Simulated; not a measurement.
Here is an unrelaxed guess for LiZnF2.

Space group R-3m:H (No. 166). a = 2.700 Å, b = 2.700 Å, c = 16.979 Å, α = 90.00°, β = 90.00°, γ = 120.00°
```
atom  site  symmetry       x       y       z
  Li    3b       -3m  0.6667  0.3333  0.8333
  Zn    3a       -3m  0.0000  0.0000  0.0000
   F    6c        3m  0.0000  0.0000  0.8981
```

All numbers below come from an electronic-structure code, DFT PBE, scalar-relativistic, plane waves, PAW. Settings: cutoff 420 eV, Γ-centred mesh 6×6×6 on the computed 4-atom cell, Gaussian smearing of 0.10 eV; no spin polarisation.

Energies over the elements count from the elements' standard structures at the same level (F₂ as a molecule), with no fitted energy shifts.

Problem. Estimate its pressure, forces and energy as it stands.

Solution. The pressure is 42.7 GPa (the mean over three directions, positive in compression), the largest force is 4.70 eV/Å, and the energy is −1.71 eV/atom against the elements. The shortest distance is 1.73 Å.

Problem. Is it a good guess?

Solution. A rough one: relaxing gains about 0.37 eV/atom (the start's value is from the coarse mesh, so the gain is rough) in 16 ionic steps and ends at −2.08 eV/atom on the finer mesh. The symmetry stays R-3m (No. 166). The end has the delafossite type. The volume per atom grows by 32.6 %, from 8.9 to 11.8 Å³. The shortest distance goes from 1.73 Å (Zn–F) to 1.99 Å (Zn–F). Conventional cell: a = 2.977 Å, c = 18.522 Å. Li has 6 F at 2.04 Å; Zn has 2 F at 1.99 Å; around F lie 1 Zn at 1.99 Å and 3 Li at 2.04 Å.

The last run used an 18×18×18 mesh for its 4-atom cell and Gaussian smearing of 0.10 eV. An odd number of electrons in the primitive cell allows no gap without spin; a larger cell or a magnetic state could open one. The relaxation can't lower the symmetry of the start, and the grade says only how near the guess is to its own end. Symmetry constrained the relaxation, so the result can be a saddle point.

Wall time of the runs with 4 atoms in the input, where recorded: PBE single point (3 runs), 3 to 15 s each; PBE cell relaxation (2 runs), 46 s to 4.4 min each. They ran on one thread of Arm Neoverse N1. Launch command: `dft run input.yaml --threads 1 --pin off --max-ram 2560MiB --backend cpu --events-out ev --progress --plain --runs-dir out`. Each time covers all that its run computed. The hosts were shared, so the times are rough. The program was a development build.
